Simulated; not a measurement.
YbO (CsCl type), DFT, PBE, all-electron LAPW, scalar-relativistic, on 1 thread of Intel(R) Xeon(R) Platinum 8488C (Sapphire Rapids) (shared host).

Command: `dft run input.yaml --threads 1 --pin off --max-ram 3072MiB --backend cpu --events-out ev --progress --plain --runs-dir out`

```yaml
crystal:
  lattice:
    - [2.6152754952, 0.0, 0.0]
    - [0.0, 2.6152754952, 0.0]
    - [0.0, 0.0, 2.6152754952]
  atoms:
    - { symbol: Yb, position: [0.0, 0.0, 0.0] }
    - { symbol: O, position: [0.5, 0.5, 0.5] }
kpoints:
  mp_grid: { grid: [12, 12, 12] }
scf:
  occupations: { method: fermi_dirac, width: 0.08 }
hamiltonian:
  xc: pbe
  pseudopotentials: { kind: all_electron, lapw: { basis_error: 0.001 } }
output:
  forces: true
  stress: true
  eigenvalues: true
  populations: true
```

Task: How large is the problem that the program sets up?

Result: 84 irreducible k-points, 341 plane waves at Γ, 29 bands.

Task: About how long does it take?

Result: 21 s of wall time for 11 SCF iterations. Times on shared machines scatter by tens of per cent.
